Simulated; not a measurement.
AgSb₃: from a trial structure to a relaxed crystal

Computed with DFT PBE, scalar-relativistic, plane waves, PAW. Cutoff 420 eV, Γ-centred k mesh, Gaussian smearing, no spin polarisation in the final step.

The start puts AgSb₃ on the BiF3 (D0_3) structure type (Fm-3m, No. 225), with Ag in place of Bi, Sb in place of F, at a guessed volume.

```yaml
crystal:
  lattice:
    - [0.00000, 3.89121, 3.89121]
    - [3.89121, 0.00000, 3.89121]
    - [3.89121, 3.89121, 0.00000]
  atoms:
    - { symbol: Ag, position: [0.00000, 0.00000, 0.00000] }
    - { symbol: Sb, position: [0.50000, 0.50000, 0.50000] }
    - { symbol: Sb, position: [0.25000, 0.25000, 0.25000] }
    - { symbol: Sb, position: [0.75000, 0.75000, 0.75000] }
```

Cell and atoms relax at zero pressure; the relaxation can't lower the symmetry of the start. After a coarse first stage the cell is made exact in the group found at 0.06 Å.

Energies over the elements count from the elements' standard structures at the same level, with no empirical corrections.

(1) Describe the relaxed structure.

(2) What are its volume, energy, density and gap?

Results:

(1) It keeps Fm-3m (No. 225). The result has the BiF3 (D0_3) structure. Conventional cell: a = 7.413 Å. Around Ag lie 8 Sb at 3.21 Å and 6 Sb at 3.71 Å; Sb on Wyckoff site b (1 atom of the primitive cell) has 8 Sb at 3.21 Å and 6 Ag at 3.71 Å; around Sb on Wyckoff site c (2 atoms of the primitive cell) lie 4 Ag at 3.21 Å, 4 Sb at 3.21 Å and 6 Sb at 3.71 Å.

```cif
data_structure
_symmetry_space_group_name_H-M 'Fm-3m'
_symmetry_Int_Tables_number 225
_cell_length_a 7.4132
_cell_length_b 7.4132
_cell_length_c 7.4132
_cell_angle_alpha 90.000
_cell_angle_beta 90.000
_cell_angle_gamma 90.000
_cell_volume 407.39
loop_
_atom_site_label
_atom_site_type_symbol
_atom_site_symmetry_multiplicity
_atom_site_Wyckoff_symbol
_atom_site_fract_x
_atom_site_fract_y
_atom_site_fract_z
_atom_site_occupancy
Ag1 Ag 4 a 0.00000 0.00000 0.00000 1
Sb1 Sb 4 b 0.50000 0.00000 0.00000 1
Sb2 Sb 8 c 0.25000 0.75000 0.75000 1
```

(2) The volume per atom is 25.46 Å³ and the density is 7.71 g/cm³. The energy over the elements is 0.26 eV/atom and the gap on the 12×12×12 mesh is 0 eV (a metal).

The final run used a 12×12×12 mesh on its 4-atom cell and 0.10 eV smearing. The k mesh leaves about 4 meV/atom of noise in metals. Spin–orbit coupling is left out. A structure relaxed within its symmetry needn't be a true minimum. The steps took about 60 core-seconds in all.

Cost: 3 runs of about 0.92 core-minutes in all, on Intel Xeon Platinum 8375C (Ice Lake) (shared hosts).